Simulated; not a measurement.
Structure: PtSe₂ (fluorite), at its r2SCAN minimum. Space group Fm-3m (No. 225), cubic; a = 6.262 Å in the conventional setting, 20.46 Å³ an atom. Pt is surrounded by 8 Se at 2.71 Å; Se is surrounded by 4 Pt at 2.71 Å.

```
CELL_PARAMETERS angstrom
0.00000 3.13090 3.13090
3.13090 0.00000 3.13090
3.13090 3.13090 0.00000
ATOMIC_POSITIONS crystal
Pt 0.00000 0.00000 0.00000
Se 0.25000 0.25000 0.25000
Se 0.75000 0.75000 0.75000
```

The questions ask for values computed with an electronic-structure code on this geometry. These are computed values for a non-magnetic cell that may be hypothetical; none is a measurement.

Problem. Is there a gap with PBE, and of what kind?

Solution. With PBE the bands overlap by 0.47 eV (counted from 1, band 25 peaks at X and band 26 bottoms out at Γ–X (0.20 of the way from Γ)): no gap.

Problem. What does LDA give for the gap (8×8×8 mesh)?

Solution. With LDA the bands overlap by 0.47 eV (counted from 1, band 25 peaks at X and band 26 bottoms out at Γ–X (0.20 of the way from Γ)): no gap.

Problem. What does r2SCAN give for the gap (8×8×8 mesh)?

Solution. With r2SCAN the bands overlap by 0.43 eV (counted from 1, band 25 peaks at X and band 26 bottoms out at Γ–X (0.20 of the way from Γ)): no gap.

Problem. Roughly how does the cost of the LDA run (8×8×8) compare with r2SCAN's (8×8×8)?

Solution. About 0.4 times as much (4 core-seconds against 11 core-seconds, on 2 threads of Arm Neoverse V1, with other jobs on the host).

Problem. What do these levels agree on?

Solution. No level opens a gap, but no hybrid is among them, and semilocal functionals can close a real gap.

Overlapping bands make a metal at that level, for which these meshes are coarse; small forces, stresses and energy differences are uncertain.

Where an edge lies off the special points, it is a point of the mesh or the k point where a search put PBE's edge or least direct gap, reused for the other functionals, whose own edges may lie a little apart; PBE's own value is read along its path and can be a few hundredths of an eV high.
